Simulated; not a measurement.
All numbers below come from DFT PBE, scalar-relativistic, plane waves, PAW. Settings: cutoff 420 eV, Γ-centred meshes spaced at most about 0.3 Å⁻¹, and about 0.25 Å⁻¹ or finer for metals (2π included), Gaussian smearing. No spin polarisation.

All energies are static (0 K, no zero-point motion).

Question: Order these relaxed structures of Mg3ZrN by energy, lowest first, with the energy over the lowest of them.
A. Space group P4/nmm (No. 129), tetragonal, a = 3.235 Å, c = 17.703 Å. Around Mg on its first site lie 1 N at 2.28 Å, 8 Mg at 3.13–3.23 Å and 4 Zr at 3.24 Å; around Mg on its second site lie 12 Mg at 3.17–3.23 Å; around Zr lie 5 N at 2.23–2.29 Å, 8 Zr at 3.18–3.23 Å and 4 Mg at 3.24 Å; N is surrounded by 5 Zr at 2.23–2.29 Å and 1 Mg at 2.28 Å; 1 more site not described.
B. Space group P-6m2 (No. 187), hexagonal, a = 3.385 Å, c = 9.411 Å. Around Mg on a site of symmetry 3m lie 3 N at 2.95 Å, 3 Mg at 2.95 Å, 3 Zr at 3.17 Å and 6 Mg at 3.38 Å; Mg on a site of symmetry -6m2 is surrounded by 3 N at 1.95 Å, 6 Mg at 2.95 Å and 6 Mg at 3.38 Å; Zr has 6 Mg at 3.17 Å and 6 Zr at 3.38 Å; N is surrounded by 3 Mg at 1.95 Å and 6 Mg at 2.95 Å.
C. Space group P4/mmm (No. 123), tetragonal, a = 3.205 Å, c = 8.797 Å. Mg on a site of symmetry 4mm is surrounded by 1 N at 2.26 Å, 8 Mg at 3.12–3.20 Å and 4 Zr at 3.20 Å; Mg on a site of symmetry 4/mmm has 12 Mg at 3.12–3.20 Å; around Zr lie 4 N at 2.27 Å, 8 Mg at 3.20 Å and 4 Zr at 3.20 Å; N has 2 Mg at 2.26 Å and 4 Zr at 2.27 Å.

Answer: A (0 meV/atom), C (107 meV/atom), B (670 meV/atom). Counting Mg or Zr atoms around N (for each partner element, those within 1.25 times its shortest distance or 1.15 times the sum of covalent radii, where it is the nearest in units of that sum or under 1.3; a plus sign parts groups by distance over the sum of covalent radii): A has N 5+1; C has N 4+2; B has N 3. All come from invented guesses.

Cells relaxed within their symmetry can be saddle points. Some types were kept out of the candidates beforehand, so the set may lack a known form.
